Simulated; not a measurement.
## Stability checks on a candidate for Al₃Co₂Ni

The structure comes from a generated guess, relaxed at this level; another structure or a mixture of phases may lie lower.

Level of theory: DFT PBE, scalar-relativistic, plane waves, PAW. Plane waves to 420 eV, a 12×12×8 mesh through Γ for the 6-atom cell and 0.10 eV Gaussian smearing; collinear spin.

```yaml
crystal:
  lattice:
    - [4.06317, 0.00000, 0.00000]
    - [-2.03159, 3.51881, 0.00000]
    - [0.00000, 0.00000, 4.97163]
  atoms:
    - { symbol: Al, position: [0.00000, 0.00000, 0.00000] }
    - { symbol: Al, position: [0.66667, 0.33333, 0.32958] }
    - { symbol: Al, position: [0.33333, 0.66667, 0.67042] }
    - { symbol: Co, position: [0.66667, 0.33333, 0.83250] }
    - { symbol: Co, position: [0.33333, 0.66667, 0.16750] }
    - { symbol: Ni, position: [0.00000, 0.00000, 0.50000] }
```

The zero of energy is the elements' standard structures at the same level; no fitted shifts are applied.

Question: These tests were run: energy against the elements; random kick, then relaxation without symmetry; phonons on a 2×2×2 q mesh. What do they show?

Answer:

```tsv
test	result
energy against the elements	−0.59 eV/atom
random kick, then relaxation without symmetry	returns
phonons on a 2×2×2 q mesh	no imaginary mode on the mesh
```

It fails none of these tests. Other phases of the system weren't compared here, so this isn't yet thermodynamic stability.

Another magnetic order may lie lower. The kick test ran on a coarse mesh. The run for the phonons used a 12×12×8 k mesh and Gaussian smearing of 0.20 eV. The cell carries site moments Co 0.6 (×2); Ni 0.2 μB.

Wall time of the runs, where recorded: PBE single point (6 atoms), 1.7 s; PBE cell relaxation (6 atoms), 11 s; PBE phonon run, 11 min. They ran on 4 threads of AMD EPYC 9R45 (Zen 5). Launch command: `dft run input.yaml --threads 4 --pin off --max-ram 8192MiB --backend cpu --events-out ev --progress --plain --runs-dir out`. The times give a sense of scale, and aren't a controlled comparison. The hosts were shared, and the program was a development build.
